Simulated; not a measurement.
The calculation used DFT PBE, scalar-relativistic, plane waves, PAW. All cells share a 420 eV cutoff and Γ-centred k meshes spaced about 0.3 Å⁻¹ or finer (0.25 for metals, 2π included). Collinear spin where magnetic atoms keep a moment.

These are static total energies at zero pressure.

Two forms of TaBiO were relaxed alike.

A. (ferromagnetic moments up to 0.2 μB) Space group P4/nmm (No. 129), tetragonal, a = 3.512 Å, c = 9.813 Å. Around Ta lie 4 O at 2.13 Å, 4 Bi at 3.13 Å and 8 Ta at 3.46–3.51 Å; Bi has 4 Ta at 3.13 Å, 4 Bi at 3.51 Å and 4 O at 3.57 Å; O has 4 Ta at 2.13 Å, 4 O at 2.48 Å, 4 O at 3.51 Å and 4 Bi at 3.57 Å.

B. (no moments) Space group P3m1 (No. 156), trigonal, a = 3.203 Å, c = 6.932 Å. Ta has 3 O at 2.12 Å, 3 Bi at 3.06 Å and 6 Ta at 3.20 Å; Bi has 3 Ta at 3.06 Å and 6 Bi at 3.20 Å; O has 3 Ta at 2.12 Å.

Question: Which is lower in energy, and by how much?

Answer: A is lower, by 56 meV/atom. A has space group P4/nmm (No. 129), 20.2 Å³/atom and no gap on its mesh; B has space group P3m1 (No. 156), 20.5 Å³/atom and no gap. Counting O atoms around Bi and Ta (those within 1.25 times the shortest such distance or 1.15 times the sum of covalent radii, 1.27 where that leaves under three; the shortest distance is added where it exceeds 1.18 times the sum of covalent radii), A has Ta 4, Bi 4 from 3.6 Å and B has Ta 3, Bi 6 from 3.9 Å. Their magnetic states differ too, which can make part of the margin. Both come from trial cells of a structure search.

Weakly bound directions are ill-defined at this level, which has no dispersion term (P4/nmm, P3m1), and this can change margins and order among such cells. These runs have no spin–orbit coupling, which can matter for Bi and Ta. The magnetic state reached may not be the lowest. Trial moments fell under 0.15 μB along the way in P3m1; another start might hold them. With atoms moved at random, B ended within 5 meV/atom of its own energy, in a cell of lower symmetry. Other cells relaxed within their symmetry can be saddle points. Some types were kept out of the candidates beforehand, so the set may lack a known form.

Wall time of the runs, where recorded: PBE single point (2 runs, 3 atoms), 13 s each on one thread; PBE cell relaxation (2 runs, 3 to 6 atoms), 1.9 to 5.6 min each on one thread; PBE phonon run, 15 min on 3 threads. They ran on Arm Neoverse V2. Launch command of the longest: `dft run input.yaml --threads 3 --pin off --max-ram 7680MiB --backend cpu --events-out ev --progress --plain --runs-dir out`. Each time covers all that its run computed. The hosts were shared, and the program was a development build.
